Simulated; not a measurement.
Method: DFT PBE, scalar-relativistic, plane waves, PAW. All cells share a 420 eV cutoff and Γ-centred k meshes spaced at most about 0.3 Å⁻¹ (about 0.25 or finer for metals, 2π included). No spin polarisation.

Each guess is relaxed in cell and atoms at zero pressure, on a coarse mesh first where it starts far from rest and then on a converged one. The steps can't lower the symmetry of the start, but it can rise. Energies are static (0 K, no zero-point motion).

Two unrelaxed guesses for MgSnO4:

A.

Space group P6/mmm (No. 191). a = 4.451 Å, b = 4.451 Å, c = 4.806 Å, α = 90.00°, β = 90.00°, γ = 120.00°
| atom | site | symmetry | x | y | z |
| --- | --- | --- | --- | --- | --- |
| Mg | 1a | 6/mmm | 0.0000 | 0.0000 | 0.0000 |
| Sn | 1b | 6/mmm | 0.0000 | 0.0000 | 0.5000 |
| O | 2d | -6m2 | 0.3333 | 0.6667 | 0.5000 |
| O | 2c | -6m2 | 0.3333 | 0.6667 | 0.0000 |

B.

Space group P6/mmm (No. 191). a = 3.288 Å, b = 3.288 Å, c = 7.300 Å, α = 90.00°, β = 90.00°, γ = 120.00°
```csv
atom,site,symmetry,x,y,z
Mg,1b,6/mmm,0.0000,0.0000,0.5000
Sn,1a,6/mmm,0.0000,0.0000,0.0000
O,4h,3m.,0.6667,0.3333,0.2337
```

**Question.** Where do they end, and which end is lower?

**Answer.** A ends lower, by 199 meV/atom. A: P6/mmm at 13.7 Å³/atom → P6/mmm at 21.5 Å³/atom; B: P6/mmm at 11.4 Å³/atom → P6/mmm at 11.2 Å³/atom. Counting O atoms around Mg and Sn (those within 1.25 times the shortest such distance or 1.15 times the sum of covalent radii, 1.27 where that leaves under three; the shortest distance is added where it exceeds 1.18 times the sum of covalent radii), the end of A has Mg 6, Sn 6 and the end of B has Mg 12 from 2.5 Å, Sn 12 from 2.6 Å. End of A. Conventional cell: a = 3.802 Å, c = 10.300 Å. Mg has 6 O at 2.20 Å; around Sn lie 6 O at 2.20 Å; O on its first site is surrounded by 3 Sn at 2.20 Å and 3 O at 2.20 Å; 1 more site not described. End of B. Conventional cell: a = 3.627 Å, c = 5.902 Å. Around Mg lie 12 O at 2.54 Å and 2 Sn at 2.95 Å; Sn is surrounded by 12 O at 2.59 Å and 2 Mg at 2.95 Å; O is surrounded by 3 O at 2.09 Å, 3 Mg at 2.54 Å and 3 Sn at 2.59 Å.

Ends held by symmetry can be saddle points. Neither end is the lowest form computed: that has Mg and Sn ordered on rutile sites, space group Cmmm (No. 65) and lies 0.85 eV/atom below the better end. Weakly bound directions are ill-defined at this level, which has no dispersion term (P6/mmm at 21.5 Å³/atom), and this can change margins and order among such cells. Some candidate types were left out of the draw beforehand, so a known form may be missing.
